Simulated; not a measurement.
Method: DFT PBE, scalar-relativistic, plane waves, PAW. Settings: cutoff 420 eV, Γ-centred meshes spaced at most about 0.3 Å⁻¹, and about 0.25 Å⁻¹ or finer for metals (2π included), Gaussian smearing. No spin polarisation.

All energies are static (0 K, no zero-point motion).

Compare these two cells of Mg3S2O, each relaxed at this level.

A.

Space group P4/mmm (No. 123). a = 3.112 Å, b = 3.112 Å, c = 9.303 Å, α = 90.00°, β = 90.00°, γ = 90.00°
| atom | site | symmetry | x | y | z |
| --- | --- | --- | --- | --- | --- |
| Mg | 1a | 4/mmm | 0.0000 | 0.0000 | 0.0000 |
| Mg | 2g | 4mm | 0.0000 | 0.0000 | 0.6504 |
| S | 2h | 4mm | 0.5000 | 0.5000 | 0.8242 |
| O | 1d | 4/mmm | 0.5000 | 0.5000 | 0.5000 |

B.

Space group P-4m2 (No. 115). a = 3.367 Å, b = 3.367 Å, c = 10.084 Å, α = 90.00°, β = 90.00°, γ = 90.00°
| atom | site | symmetry | x | y | z |
| --- | --- | --- | --- | --- | --- |
| Mg | 2g | 2mm. | 0.5000 | 0.0000 | 0.6114 |
| Mg | 1b | -4m2 | 0.5000 | 0.5000 | 0.0000 |
| S | 2g | 2mm. | 0.5000 | 0.0000 | 0.3497 |
| O | 1a | -4m2 | 0.0000 | 0.0000 | 0.0000 |

Task: Which is lower in energy, and by how much?

Result: B is lower, by 0.31 eV/atom. A has S and O ordered on caesium chloride sites, space group P4/mmm (No. 123), 15.0 Å³/atom and no gap on its mesh; B has space group P-4m2 (No. 115), 19.1 Å³/atom and a gap of 1.34 eV. Counting O or S atoms around Mg (for each partner element, those within 1.25 times its shortest distance or 1.15 times the sum of covalent radii, where it is the nearest in units of that sum or under 1.3; a plus sign parts groups by distance over the sum of covalent radii; a slash parts the counts of unlike sites), A has Mg 4+4/8 and B has Mg 4/5. Both come from invented guesses. Shaken at random and relaxed again, B falls into a cell with S and O ordered on rock salt sites, space group Ama2 (No. 40), 0.43 eV/atom lower and the lowest form computed, so it is a saddle point or a shallow minimum.

No dispersion correction is applied, so the spacing and binding between layers, chains or molecules are poorly described (P-4m2), and this can change margins and order among such cells. Kohn–Sham gaps at this level usually fall short of measured ones. Cells without such a test can be saddle points. Some candidate types were left out of the draw beforehand, so a known form may be missing.
